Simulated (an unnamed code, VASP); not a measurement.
**Two plane-wave programs on BH3**

INCAR

```
PREC = Accurate ; ENCUT = 520
EDIFF = 1E-8 ; ISMEAR = 0
SIGMA = 0.01 ; LREAL = Auto
LASPH = True ; NELM = 100
ALGO = Fast ; ISIF = 2
LWAVE = False ; LCHARG = False
GGA = PE ; LEFG = True
NBANDS = 46
```

KPOINTS

```
Automatic mesh
0
Gamma
  3 3 4
```

Contents of POSCAR:

```
BH3
1.0
    8.8086000000      0.0000000000      0.0000000000
    0.0000000000      6.5007000000      0.0000000000
   -2.8732200000      0.0000000000      5.5441700000
B H
8 24
Direct
    0.3207761197      0.5409735253      0.6449959008
    0.8207761197      0.5409735253      0.6449959008
    0.1792238803      0.0409735253      0.8550040992
    0.6792238803      0.0409735253      0.8550040992
    0.1792238803      0.4590264747      0.3550040992
    0.6792238803      0.4590264747      0.3550040992
    0.3207761197      0.9590264747      0.1449959008
    0.8207761197      0.9590264747      0.1449959008
    0.2977067470      0.4901763120      0.8116599608
    0.7977067470      0.4901763120      0.8116599608
    0.2022932530      0.9901763120      0.6883400392
    0.7022932530      0.9901763120      0.6883400392
    0.2022932530      0.5098236880      0.1883400392
    0.7022932530      0.5098236880      0.1883400392
    0.2977067470      0.0098236880      0.3116599608
    0.7977067470      0.0098236880      0.3116599608
    0.1790217138      0.6238940652      0.4778001051
    0.6790217138      0.6238940652      0.4778001051
    0.3209782862      0.1238940652      0.0221998949
    0.8209782862      0.1238940652      0.0221998949
    0.3209782862      0.3761059348      0.5221998949
    0.8209782862      0.3761059348      0.5221998949
    0.1790217138      0.8761059348      0.9778001051
    0.6790217138      0.8761059348      0.9778001051
    0.4390315616      0.6475366334      0.6731718190
    0.9390315616      0.6475366334      0.6731718190
    0.0609684384      0.1475366334      0.8268281810
    0.5609684384      0.1475366334      0.8268281810
    0.0609684384      0.3524633666      0.3268281810
    0.5609684384      0.3524633666      0.3268281810
    0.4390315616      0.8524633666      0.1731718190
    0.9390315616      0.8524633666      0.1731718190
```

Input for the unnamed code:

```yaml
crystal:
  lattice:
    - [8.8086, 0.0, 0.0]
    - [0.0, 6.5007, 0.0]
    - [-2.87322, 0.0, 5.54417]
  atoms:
    - { symbol: B, position: [0.3207761197, 0.5409735253, 0.6449959008] }
    - { symbol: B, position: [0.8207761197, 0.5409735253, 0.6449959008] }
    - { symbol: B, position: [0.1792238803, 0.0409735253, 0.8550040992] }
    - { symbol: B, position: [0.6792238803, 0.0409735253, 0.8550040992] }
    - { symbol: B, position: [0.1792238803, 0.4590264747, 0.3550040992] }
    - { symbol: B, position: [0.6792238803, 0.4590264747, 0.3550040992] }
    - { symbol: B, position: [0.3207761197, 0.9590264747, 0.1449959008] }
    - { symbol: B, position: [0.8207761197, 0.9590264747, 0.1449959008] }
    - { symbol: H, position: [0.297706747, 0.490176312, 0.8116599608] }
    - { symbol: H, position: [0.797706747, 0.490176312, 0.8116599608] }
    - { symbol: H, position: [0.202293253, 0.990176312, 0.6883400392] }
    - { symbol: H, position: [0.702293253, 0.990176312, 0.6883400392] }
    - { symbol: H, position: [0.202293253, 0.509823688, 0.1883400392] }
    - { symbol: H, position: [0.702293253, 0.509823688, 0.1883400392] }
    - { symbol: H, position: [0.297706747, 0.009823688, 0.3116599608] }
    - { symbol: H, position: [0.797706747, 0.009823688, 0.3116599608] }
    - { symbol: H, position: [0.1790217138, 0.6238940652, 0.4778001051] }
    - { symbol: H, position: [0.6790217138, 0.6238940652, 0.4778001051] }
    - { symbol: H, position: [0.3209782862, 0.1238940652, 0.0221998949] }
    - { symbol: H, position: [0.8209782862, 0.1238940652, 0.0221998949] }
    - { symbol: H, position: [0.3209782862, 0.3761059348, 0.5221998949] }
    - { symbol: H, position: [0.8209782862, 0.3761059348, 0.5221998949] }
    - { symbol: H, position: [0.1790217138, 0.8761059348, 0.9778001051] }
    - { symbol: H, position: [0.6790217138, 0.8761059348, 0.9778001051] }
    - { symbol: H, position: [0.4390315616, 0.6475366334, 0.673171819] }
    - { symbol: H, position: [0.9390315616, 0.6475366334, 0.673171819] }
    - { symbol: H, position: [0.0609684384, 0.1475366334, 0.826828181] }
    - { symbol: H, position: [0.5609684384, 0.1475366334, 0.826828181] }
    - { symbol: H, position: [0.0609684384, 0.3524633666, 0.326828181] }
    - { symbol: H, position: [0.5609684384, 0.3524633666, 0.326828181] }
    - { symbol: H, position: [0.4390315616, 0.8524633666, 0.173171819] }
    - { symbol: H, position: [0.9390315616, 0.8524633666, 0.173171819] }
kpoints:
  mp_grid: { grid: [3, 3, 4] }
scf:
  occupations: { method: fixed }
hamiltonian:
  xc: pbe
  pseudopotentials: { kind: paw }
output:
  forces: true
  efg:
    quadrupole_moments_barn: { B: 0.04059, H: 0.00285783 }
    contact_densities: true
  core_levels:
    shells: { B: "1s" }
    counted_from: valence_top
    eps_inf: [[2.058, 0.0, 0.047], [0.0, 2.054, 0.0], [0.047, 0.0, 2.266]]
```

Alike in both runs: task electric field gradients; functional PBE; k mesh 3 × 3 × 4; no spin polarisation.

|  | VASP | unnamed code |
| --- | --- | --- |
| version | VASP 6.6.1 | unnamed code |
| potentials or method | VASP PAW PBE potentials, release 64 (B, H) | plane-wave PAW, scalar-relativistic |
| plane-wave cutoff (eV) | 520 | 420 |
| occupations | gaussian, width 0.01 eV | fixed |
| valence electrons in the cell | 48 | 48 |

```csv
,VASP,unnamed code,unnamed code less VASP
gap on the k mesh at the Fermi level (eV),5.35,5.36,+0.001
rms of the force components (eV/Å),0.007,0.004,-0.0028
Vzz of the field gradient on the site that differs most (V/Å²),32.1,28.5,-3.65
```

Atom by atom the forces differ by 0.004 eV/Å (rms over components).

Caveats: an odd mesh through Γ misses points on the zone boundary, where band edges often lie. Expect the measured gap to be larger: semilocal functionals such as PBE lack the derivative discontinuity.

Cost of the runs:

|  | unnamed code | VASP |
| --- | --- | --- |
| wall time | 110 s | not given |
| run on | 1 thread | 1 core |
| processor | Arm Neoverse V2 | AMD EPYC 9R45 (Zen 5) |
| launch command | `dft run input.yaml --threads 1 --pin off --max-ram 2560MiB --backend cpu --events-out ev --progress --plain --runs-dir out` | `mpirun -np 1 vasp_std > vasp.out` |

Each run was timed once on a host shared with other jobs, which can slow it. A run may also have computed things that aren't shown. The unnamed code was a development build. These times show the scale of the cost.
